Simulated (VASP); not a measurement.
# CrCuO₂: DFT+U with U raised in steps, by symmetry

CrCuO₂, R-3m (no. 166), 4 atoms in the cell. LDA, DFT+U, U raised in steps; PAW potentials Cu, Cr_pv, O (LDA set).

| Symmetry (ISYM) | U at once less U in steps (meV/atom) | Gap with U at once (eV) | Time (s) |
|---|---|---|---|
| 0 | 0.0 | 2.39 | 3033 |
| 2 | 0.0 | 2.39 | 895 |

Limits: One magnetic order was run, so the gaps needn't be those of the ground state; other fillings of the same shell may lie lower.

## Input of the first row

INCAR.step1:
```
PREC = Accurate
ENCUT = 520
EDIFF = 1E-6
NELM = 200
ALGO = Normal
ISMEAR = 0
SIGMA = 0.05
LREAL = F
LASPH = T
LMAXMIX = 4
LORBIT = 11
LWAVE = T
LCHARG = T
GGA = CA
VOSKOWN = 1
ISPIN = 2
MAGMOM = 1.6 4 0 0
ISYM = 0
AMIX = 0.2
BMIX = 1E-4
AMIX_MAG = 0.8
BMIX_MAG = 1E-4
LDAU = T
LDAUTYPE = 2
LDAUL = 2 2 -1
LDAUU = 0 0 0
LDAUJ = 0 0 0
LDAUPRINT = 1
```

INCAR.step2, as INCAR.step1 but for:
```
- LDAUU = 0 0 0
+ LDAUU = 1 1 0
+ ISTART = 1
+ ICHARG = 1
```

INCAR.step3, as INCAR.step2 but for:
```
- LDAUU = 1 1 0
+ LDAUU = 2 2 0
```

INCAR.step4 to INCAR.step7 change the same tag again: LDAUU = 3 3 0, 4 4 0, 5 5 0, 6 6 0.

INCAR.step8, as INCAR.step7 but for:
```
- LWAVE = T
- LCHARG = T
- ISTART = 1
- ICHARG = 1
+ LWAVE = F
+ LCHARG = F
```

KPOINTS:
```
k-points
0
Gamma
  8 8 8
```

POSCAR:
```
CrCuO2
1.0
    1.4867000000      0.8583466452      5.7000000000
   -1.4867000000      0.8583466452      5.7000000000
    0.0000000000     -1.7166932904      5.7000000000
Cu Cr O
1 1 2
Direct
    0.0000000000      0.0000000000      0.0000000000
    0.5000000000      0.5000000000      0.5000000000
    0.8920800000      0.8920800000      0.8920800000
    0.1079200000      0.1079200000      0.1079200000
```

Commands (each step's output is kept before the next begins):
```
cat potpaw_LDA.64/Cu/POTCAR potpaw_LDA.64/Cr_pv/POTCAR potpaw_LDA.64/O/POTCAR > POTCAR
cp INCAR.step1 INCAR
mpirun -np 4 vasp_std > vasp.out
cp INCAR.step2 INCAR
mpirun -np 4 vasp_std > vasp.out
cp INCAR.step3 INCAR
mpirun -np 4 vasp_std > vasp.out
cp INCAR.step4 INCAR
mpirun -np 4 vasp_std > vasp.out
cp INCAR.step5 INCAR
mpirun -np 4 vasp_std > vasp.out
cp INCAR.step6 INCAR
mpirun -np 4 vasp_std > vasp.out
cp INCAR.step7 INCAR
mpirun -np 4 vasp_std > vasp.out
rm WAVECAR CHGCAR CHG
cp INCAR.step8 INCAR
mpirun -np 4 vasp_std > vasp.out
```

Changes of the last row against the first:
```
(all steps)
- ISYM = 0
+ ISYM = 2
```

VASP 6.6.1 took 3033 s on 4 cores (Intel Xeon Platinum 8488C (Sapphire Rapids)), a shared host.
